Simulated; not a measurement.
K₂PdCl₄: settings compared

input.yaml:

```yaml
crystal:
  lattice:
    - [7.27551, 0.0, 0.0]
    - [0.0, 7.27551, 0.0]
    - [0.0, 0.0, 4.231364]
  atoms:
    - { symbol: Cl, position: [0.23323, 0.23323, 0.0] }
    - { symbol: Cl, position: [0.76677, 0.23323, 0.0] }
    - { symbol: Cl, position: [0.76677, 0.76677, 0.0] }
    - { symbol: Cl, position: [0.23323, 0.76677, 0.0] }
    - { symbol: Pd, position: [0.0, 0.0, 0.0] }
    - { symbol: K, position: [0.5, 0.0, 0.5] }
    - { symbol: K, position: [0.0, 0.5, 0.5] }
  symmetry: { tolerance: 0.0003 }
kpoints:
  mp_grid: { grid: [3, 3, 4], shift: [0, 0, 0] }
magnetization:
  spin_polarized: false
scf:
  occupations: { method: fermi_dirac }
hamiltonian:
  pseudopotentials: { kind: paw }
  xc: pbesol
basis:
  ecutwfc: 420
output:
  forces: true
  stress: true
  eigenvalues: true
```

The command:

```bash
dft run input.yaml --threads 1 --pin off --max-ram 2560MiB --backend cpu --events-out ev --progress --plain --runs-dir out
```

Origin of the cell: a known structure type with other elements, at an estimated volume, so it need not be a known compound.

The smearing width isn't typed, so it takes its default of 0.1 eV.

Output of this run (shortened):

```
SCF iter   1: F=—  HF=-14191.302921 eV  Δρ=3.49e-3  dr2=3.10e-2  defer=7
SCF iter   2: F=—  HF=-14191.295820 eV  Δρ=1.40e-3  dr2=4.28e-3  defer=12
SCF iter   3: F=—  HF=-14191.295106 eV  Δρ=5.26e-4  dr2=6.26e-4  defer=4
SCF iter   4: F=—  HF=-14191.295093 eV  Δρ=2.84e-4  dr2=2.14e-4  defer=4
SCF iter   5: F=—  HF=-14191.295090 eV  Δρ=1.17e-4  dr2=3.47e-5  defer=4
SCF iter   6: F=—  HF=-14191.294823 eV  Δρ=2.77e-5  dr2=2.36e-6  defer=4
SCF iter   7: F=—  HF=-14191.294825 eV  Δρ=5.31e-6  dr2=1.48e-7  defer=4
SCF iter   8: F=-14191.294825 eV  HF=-14191.294825 eV  Δρ=1.04e-6  dr2=6.98e-9
SCF 1 converged in 8 iterations: F = -14191.294825 eV  dr2 = 6.98e-9
SCF converged after 8 iterations
Free energy (F): -14191.294825 eV
Harris-Foulkes:  -14191.294825 eV  (|F-HF|=4.06e-9)
Internal energy: -14191.292794 eV  (E = F + TS)
E sigma→0 (E₀):  -14191.293809 eV
Entropy (-TS):   -0.002031 eV (-0.290 meV/atom)
Fermi energy:    2.532400 eV
--- Per-component energies (eV) ---
  E_band       = -767.519586
  E_kinetic    = 1657.350793
  E_local      = -6804.331250  (includes V_loc(G=0)·N_el)
  E_nonlocal   = 362.827617
  E_hartree    = 2706.179550
  E_xc         = -854.457068
  E_vxc        = -1018.446246  (∫ρ·V_xc dr)
  E_paw        = -7775.505656  (= ΣΔE_a)
  E_vpaw       = -377.279583  (= ΣTr[D̂ρ^β])
  E_aug_tail   = 0.000579  (compensation charges beyond the density's cutoff)
  E_ewald      = -3484.189382
  E_core_change = 0.832023  (= ΣΔE_core)
  E_smearing   = -0.002031  (= −TS)
  Σ components = -14191.294825   (vs F -14191.294825, Δ=0.00e0)
--- Forces (eV/Å), atoms counted from 1 ---
  atom   1  Cl    -0.657089    -0.657089     0.000000
  atom   2  Cl     0.657089    -0.657089     0.000000
  atom   3  Cl     0.657089     0.657089     0.000000
  atom   4  Cl    -0.657089     0.657089     0.000000
  atom   5  Pd    -0.000000     0.000000     0.000000
  atom   6  K      0.000000     0.000000     0.000000
  atom   7  K      0.000000     0.000000     0.000000
  max |Σ_I F_I| component: 1.11e-16 eV/Å
--- Stress (GPa, compression-positive) ---
       -4.173508       0.000000       0.000000
        0.000000      -4.173508       0.000000
        0.000000       0.000000      -1.059821
  P = ⅓ Tr σ = -3.1356 GPa (-31.356 kbar)
```

The same input was run again with these changes:

1. `crystal.symmetry` { tolerance: 0.0003 } → { detect: false }; `hamiltonian.hubbard` default → { sites: [{ species: Pd, l: d, u_eff: 2.0 }], double_counting: amf }
2. `basis.ecutwfc` 420 → "22.0 Ry"; `accuracy` default → high; `kpoints.mp_grid.grid` [3, 3, 4] → [4, 4, 5]
3. `scf.occupations.method` fermi_dirac → tetrahedron_uncorrected
4. `kpoints.mp_grid.shift` [0, 0, 0] → [0.5, 0.5, 0.5]; `scf.mixing.algorithm` default → msr1; `scf.mixing.beta` default → 0.9; `scf.mixing.ndim` default → 8

```csv
run,end,SCF iterations,P (GPa),max force component (eV/Å),moment (μB),ΔE(σ→0) (meV/atom)
base,converged,8,-3.14,0.657,–,0
1,converged,10,-3.03,0.634,–,–
2,converged,11,-3.12,0.646,–,41.14
3,converged,8,-3.14,0.658,–,-0.11
4,converged,7,-3.14,0.657,–,-0.12
```

Energies are compared only where functional, datasets, charge and starting cell are the same.

Not properties of the system: run 2 (too coarse or loose: `basis.ecutwfc` = "22.0 Ry").

Run 2: the cutoff lies below the datasets' advice; the exchange-correlation potential is rough where the density is thin.

The base run took 4.7 s of wall time on 1 CPU thread(s) of a shared host, from the program's own first density.
